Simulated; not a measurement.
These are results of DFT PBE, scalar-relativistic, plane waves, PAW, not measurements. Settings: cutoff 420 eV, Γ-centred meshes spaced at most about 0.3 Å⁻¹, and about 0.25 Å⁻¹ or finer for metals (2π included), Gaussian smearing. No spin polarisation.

Temperature and zero-point effects are left out.

Compare these two cells of Be₃H₂, each relaxed at this level.

1.

```
CELL_PARAMETERS angstrom
1.11696 0.64487 10.40194
-1.11696 0.64487 10.40194
0.00000 -1.28975 10.40194
ATOMIC_POSITIONS crystal
Be 0.00000 0.00000 0.00000
Be 0.19662 0.19662 0.19662
Be 0.80338 0.80338 0.80338
H 0.36202 0.36202 0.36202
H 0.63798 0.63798 0.63798
```

2.

```
CELL_PARAMETERS angstrom
2.29512 0.00000 0.00000
-1.14756 1.98763 0.00000
0.00000 0.00000 7.41417
ATOMIC_POSITIONS crystal
Be 0.00000 0.00000 0.00000
Be 0.66667 0.33333 0.24993
Be 0.33333 0.66667 0.75007
H 0.66667 0.33333 0.62961
H 0.33333 0.66667 0.37039
```

Question: Which form is favoured at zero pressure, and by what margin per atom?

Answer: Cell 1 is lower, by 11 meV/atom. Cell 1 has space group R-3m (No. 166), 9.0 Å³/atom and no gap on its mesh; cell 2 has space group P-3m1 (No. 164), 6.8 Å³/atom and no gap. Counting H atoms around Be (those within 1.25 times the shortest such distance or 1.15 times the sum of covalent radii; a plus sign parts nearer from farther groups; the shortest distance is added where it is long for a bond; a slash parts the counts of unlike sites), cell 1 has Be 3+3 from 3.6 Å/6 and cell 2 has Be 3/6 from 3.0 Å. Even the lower one lies +0.22 eV/atom against the reference forms of the elements (uncorrected), so neither is stable at this level. Both come from invented guesses.

The k mesh leaves some 4 meV/atom of noise in the energy of each metallic cell. No dispersion correction is applied, so the spacing and binding between layers, chains or molecules are poorly described (R-3m, P-3m1), and this can change margins and order among such cells. With hydrogen, zero-point motion can shift such differences by 10 meV/atom or more. Cells relaxed within their symmetry can be saddle points.
